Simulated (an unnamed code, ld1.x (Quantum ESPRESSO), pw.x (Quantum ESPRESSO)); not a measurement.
From atom to crystal: TM potential for Pd (Z = 46)

```json
{"Element": "Pd", "Generator": "ld1.x (Quantum ESPRESSO) 7.5", "Type": "norm-conserving Troullier–Martins (Kleinman–Bylander form)", "Functional": "PBEsol", "Relativity": "scalar-relativistic", "Frozen core": "[Kr]", "Valence charge": "10", "Reference configuration": "4d9 5s1 5p0", "Partial waves": "5p (bound, empty): rc 4.00 bohr; 4d (bound): rc 1.65 bohr; 4f channel at 0.05 Ry: rc 3.95 bohr; 5s (bound): rc 2.20 bohr", "Local potential": "the s channel", "Core correction": "Bessel-smoothed model core inside 1.20 bohr"}
```

Atomic tests: cutoffs needed: 60 Ry and 90 Ry (the cutoffs (Ry, on a coarse ladder) from which the occupation-weighted sum of valence levels, in a spherical-Bessel basis at the reference potential, stays within 10 and 1 mRy of its value at 400 Ry); ghost test: no extra level below or beside the all-electron valence levels (p, d, f, s tested) (spherical-Bessel basis up to 400 Ry, 20 bohr box); configuration tests: 1 of 7 tests not solved or not reliable.

Crystal test: fcc Pd in pw.x 7.5, no spin, 15³ k-points, Fermi–Dirac smearing 0.01 Ry, cutoffs 110/440 Ry. The reference is all-electron LAPW (unnamed code) with the same functional, mesh and smearing; V0 and B0 come from Birch–Murnaghan fits to the pressures at five volumes. Errors are pseudo minus all-electron; Δ is the rms difference of the E(V) curves that follow from these fits, minima aligned, over ±6 % about the mean V0. Mesh and smearing are coarse, so the numbers serve the comparison and aren't converged zero-temperature values; the lattice is a test structure that the element need not adopt.

| V (Å³/atom) | P all-electron (GPa) | P pseudo (GPa) |
| --- | --- | --- |
| 13.897 | 11.16 | 18.29 |
| 14.262 | 4.81 | 11.32 |
| 14.628 | -0.59 | 5.33 |
| 14.994 | -5.18 | 0.21 |
| 15.359 | -9.08 | -4.17 |

All-electron: a0 = 3.878 Å (V0 = 14.59 Å³/atom), B0 = 202.2 GPa.

Pseudopotential: mean pressure error (GPa): +5.97; a0 (Å): 3.916; a0 error (%): +0.96; B0 error (%): -4.6; Δ (meV/atom): 18.4. The largest radius (4.00 bohr) exceeds half the bond length (2.59 bohr), so the spheres overlap, which is one possible source of error among others. This is a poor potential for the solid. Atomic configuration tests: 1 of 7 tests not solved or not reliable.

Q: At the middle volume, how do free energy and pressure move when the wave cutoff is lowered (ecutrho kept at four times it)?

A:

| cutoff (Ry) | shift of F (meV/atom) | shift of P (GPa) |
| --- | --- | --- |
| 50 | +900.9 | -63.21 |
| 66 | +27.7 | -2.41 |
| 88 | +10.3 | -0.12 |

Input at the middle volume:

```
&control
  calculation='scf', prefix='x', pseudo_dir='./', outdir='./tmp', tstress=.true., disk_io='none'
/
&system
  ibrav=0, nat=1, ntyp=1, ecutwfc=110, ecutrho=440, nbnd=12,
  occupations='smearing', smearing='fd', degauss=0.01
/
&electrons
  conv_thr=1e-09, mixing_beta=0.4, electron_maxstep=70
/
ATOMIC_SPECIES
Pd 1.0 Pd.UPF
CELL_PARAMETERS angstrom
  0.00000000 1.94111673 1.94111673
  1.94111673 0.00000000 1.94111673
  1.94111673 1.94111673 0.00000000
ATOMIC_POSITIONS crystal
Pd 0.0000 0.0000 0.0000
K_POINTS automatic
15 15 15 0 0 0
```

```bash
pw.x < Pd.scf.in > Pd.scf.out
```

Lines of the output:

```
Message from routine setup:
     using ibrav=0 with symmetry is DISCOURAGED, use correct ibrav instead
     lattice parameter (alat)  =       5.1876  a.u.
     unit-cell volume          =      98.7146 (a.u.)^3
     number of electrons       =        10.00
     number of Kohn-Sham states=           12
     kinetic-energy cutoff     =     110.0000  Ry
     charge density cutoff     =     440.0000  Ry
     scf convergence threshold =      1.0E-09
     Exchange-correlation= PBESOL
     number of k points=   120  Fermi-Dirac smearing, width (Ry)=  0.0100
     iteration #  1     ecut=   110.00 Ry     beta= 0.40
     total energy              =     -81.76281353 Ry
     estimated scf accuracy    <       0.07101889 Ry
     iteration #  2     ecut=   110.00 Ry     beta= 0.40
     total energy              =     -81.77666263 Ry
     estimated scf accuracy    <       0.00032135 Ry
     iteration #  3     ecut=   110.00 Ry     beta= 0.40
     total energy              =     -81.77671377 Ry
     estimated scf accuracy    <       0.00009441 Ry
     iteration #  4     ecut=   110.00 Ry     beta= 0.40
     total energy              =     -81.77671565 Ry
     estimated scf accuracy    <       0.00000171 Ry
     iteration #  5     ecut=   110.00 Ry     beta= 0.40
     total energy              =     -81.77671576 Ry
     estimated scf accuracy    <       0.00000006 Ry
     iteration #  6     ecut=   110.00 Ry     beta= 0.40
     the Fermi energy is    14.5301 ev
!    total energy              =     -81.77671576 Ry
     estimated scf accuracy    <          4.8E-11 Ry
     smearing contrib. (-TS)   =      -0.00717267 Ry
     The total energy is F=E-TS. E is the sum of the following terms:
     one-electron contribution =      10.20486392 Ry
     hartree contribution      =       7.38860856 Ry
     xc contribution           =     -36.86794542 Ry
     ewald contribution        =     -62.49507016 Ry
     convergence has been achieved in   6 iterations
          total   stress  (Ry/bohr**3)                   (kbar)     P=       53.35
     Message from routine punch:
     Nothing written, as per user request (disk_io='none')
```

The run at the middle volume (120 k-points, 6 iterations) took about 30 s on one core of a shared host (Neoverse-V1, 32 threads, 247 GiB, load 11).
